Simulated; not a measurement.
A strain series on K₂S (antifluorite): uniaxial along [111], other directions held

K₂S in the antifluorite structure, relaxed with r2SCAN in a PAW code, then strained (uniaxial along [111], other directions held; changes of length per length, axes as in the cell below) with the atoms relaxed again within the symmetry that is left. Space group Fm-3m (No. 225), cubic; conventional cell a = 7.406 Å, 33.84 Å³ an atom. S has 8 K at 3.21 Å; K has 4 S at 3.21 Å. Calculated for a static, non-magnetic cell.

```
S K
1.0
     0.00000    3.70276    3.70276
     3.70276    0.00000    3.70276
     3.70276    3.70276    0.00000
S K
1 2
Direct
  0.00000 0.00000 0.00000
  0.25000 0.25000 0.25000
  0.75000 0.75000 0.75000
```

Gaps are the least over each mesh (PBE 6×6×6, r2SCAN 6×6×6, HSE06 4×4×4 when unstrained) and the special points, which keep their unstrained names; stress is the change from the unstrained cell, compression positive.

```csv
strain (%),"gap, PBE (eV)","gap, r2SCAN (eV)","gap, HSE06 (eV)","edges, HSE06","stress along the strain, r2SCAN (GPa)","energy rise, r2SCAN (meV/atom)"
-4.0,2.456,2.828,3.396,X → Γ,+1.38,5.7
0.0,2.381,2.754,3.309,X → Γ,0.00,0.0
+1.0,2.351,2.723,3.276,X → Γ,-0.33,0.3
```

Question: Estimate the row for a strain of +1.62 %.

Answer:
```csv
strain (%),"gap, PBE (eV)","gap, r2SCAN (eV)","gap, HSE06 (eV)","edges, HSE06","stress along the strain, r2SCAN (GPa)","energy rise, r2SCAN (meV/atom)"
+1.62,2.331,2.704,3.254,X → Γ,-0.50,0.8
```

Between zero and the nearest strains the slope of the HSE06 gap against strain is -0.022 eV per percent for negative and -0.033 for positive strain.

The meshes of the hybrids are coarse, so their gaps aren't converged to the digits shown.

Wall-clock times with 3 atoms in the input: PBE single point (4 runs), 1.1 to 2.7 s each; r2SCAN single point (4 runs), 2.3 to 5.9 s each; HSE06 single point (4 runs), 21 to 71 s each. They ran on 2 to 4 threads of Arm Neoverse V2 (where recorded). Launch command of the longest: `dft run input.yaml --threads 4 --pin off --max-ram 3686MiB --backend cpu --events-out ev --progress --plain --runs-dir out`. Each time covers all that its run computed. Some hosts were shared, so the times are rough. The program was a development build.
